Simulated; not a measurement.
**What a trial cell of Cd₂O relaxes into**

These are results of an electronic-structure code, DFT PBE, scalar-relativistic, plane waves, PAW, not measurements. Cutoff 420 eV, Gaussian smearing, Γ-centred meshes. Cell and atoms relax first on a coarse mesh, the cell is then made exact in the group found at 0.06 to 0.08 Å, and last on a converged mesh; the steps can't lower the symmetry of their start. No spin polarisation.

A trial structure of Cd₂O was built thus: species swapped into a database cell of Ag2F (P-3m1, No. 164), with Cd on the Ag sites and O on the F sites. Lengths were set from tabulated atomic sizes, so they are only a guess.

```cif
data_structure
_symmetry_space_group_name_H-M 'P 1'
_symmetry_Int_Tables_number 1
_cell_length_a 3.0633
_cell_length_b 3.0633
_cell_length_c 5.8522
_cell_angle_alpha 90.000
_cell_angle_beta 90.000
_cell_angle_gamma 120.000
_cell_volume 47.56
loop_
_atom_site_label
_atom_site_type_symbol
_atom_site_fract_x
_atom_site_fract_y
_atom_site_fract_z
_atom_site_occupancy
Cd1 Cd 0.66667 0.33333 0.30490 1
Cd2 Cd 0.33333 0.66667 0.69510 1
O1 O 0.00000 0.00000 0.00000 1
```

Energies over the elements count from the elements' standard structures at the same level (O₂ as a molecule), with no fitted energy shifts.

**Question.** What does it relax into?

**Answer.** The symmetry stays P-3m1 (No. 164). The end has the anti-cadmium iodide type. The volume per atom grows by 5.9 %, from 15.9 to 16.8 Å³. The shortest distance goes from 2.51 Å (Cd–O) to 2.40 Å (Cd–O). The ratio c/a of the conventional cell changes by a factor of 0.80. Conventional cell: a = 3.359 Å, c = 5.154 Å. Cd is surrounded by 3 O at 2.40 Å and 3 Cd at 3.02 Å; O is surrounded by 6 Cd at 2.40 Å.

```cif
data_structure
_symmetry_space_group_name_H-M 'P-3m1'
_symmetry_Int_Tables_number 164
_cell_length_a 3.3592
_cell_length_b 3.3592
_cell_length_c 5.1540
_cell_angle_alpha 90.000
_cell_angle_beta 90.000
_cell_angle_gamma 120.000
_cell_volume 50.37
loop_
_atom_site_label
_atom_site_type_symbol
_atom_site_symmetry_multiplicity
_atom_site_Wyckoff_symbol
_atom_site_fract_x
_atom_site_fract_y
_atom_site_fract_z
_atom_site_occupancy
Cd1 Cd 2 d 0.66667 0.33333 0.27579 1
O1 O 1 a 0.00000 0.00000 0.00000 1
```

**Question.** Give its energy and gap.

**Answer.** The energy over the elements is −0.62 eV/atom and the gap on the 12×12×8 mesh of the 3-atom cell is 0 eV (a metal).

The last run used Gaussian smearing of 0.10 eV. Symmetry constrained the relaxation, so the result can be a saddle point. Another cell of the same search, in P-3m1, lies 22 meV/atom lower, so this cell isn't the stable form at this level.

Wall time of the runs, where recorded: PBE single point (2 runs, 3 atoms), 4.6 to 5.5 s each; PBE cell relaxation (3 runs, 3 to 6 atoms), 9.8 to 59 s each. They ran on one thread of Intel Xeon Platinum 8488C (Sapphire Rapids). Launch command: `dft run input.yaml --threads 1 --pin off --max-ram 2560MiB --backend cpu --events-out ev --progress --plain --runs-dir out`. Each time covers all that its run computed. The hosts were shared, so the times are rough. The program was a development build.
